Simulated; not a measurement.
How far is this In3Sb2As from the hull?

Level of theory: DFT PBE, scalar-relativistic, plane waves, PAW. Settings: cutoff 420 eV, Γ-centred meshes spaced at most about 0.3 Å⁻¹, and about 0.25 Å⁻¹ or finer for metals (2π included), Gaussian smearing. No spin polarisation.

Energies over the elements count from the elements' standard structures at the same level, with no fitted energy shifts.

All energies are static (0 K, no zero-point motion). The k mesh leaves some 4 meV/atom of noise in the energy of each metallic cell. Spin–orbit coupling, which can matter for Sb, is left out. The reference form of As is held partly by dispersion forces, which this level lacks.

The competitors are the elements and 9 reference phases of this chemical system (from databases or known types, among them In2Sb, In2SbAs, In3As, In3Sb, In5Sb3, InAs, InSb, InSb3), relaxed at the same level; other known phases may be missing.

The candidate was reached from: Sb and As ordered on zinc blende sites.

```
CELL_PARAMETERS angstrom
4.58969 0.00000 0.00000
-2.29484 3.97478 0.00000
0.00000 0.00000 11.24182
ATOMIC_POSITIONS crystal
In 0.00000 0.00000 0.01212
In 0.33333 0.66667 0.66727
In 0.66667 0.33333 0.32113
Sb 0.33333 0.66667 0.92175
Sb 0.66667 0.33333 0.57710
As 0.00000 0.00000 0.25064
```

Problem. Into what would it decompose?

Solution. Its formation energy is -0.145 eV/atom. The lowest competing mixture at this composition is this:

```json
{"phase": "InAs", "space group": "F-43m (No. 216)", "source": "COD", "share of atoms": "0.3333", "ΔE_f (eV/atom)": "-0.244"}
{"phase": "InSb", "space group": "F-43m (No. 216)", "source": "COD", "share of atoms": "0.6667", "ΔE_f (eV/atom)": "-0.128"}
```

The mixture lies at -0.167 eV/atom, and the candidate lies 22 meV/atom above it (21 meV/atom from unrounded values). The candidate matches no cell in the subsets of the Crystallography Open Database and the Materials Project at hand. That margin is within the range where metastable phases are often made. Whether it is a true minimum wasn't tested by phonons.
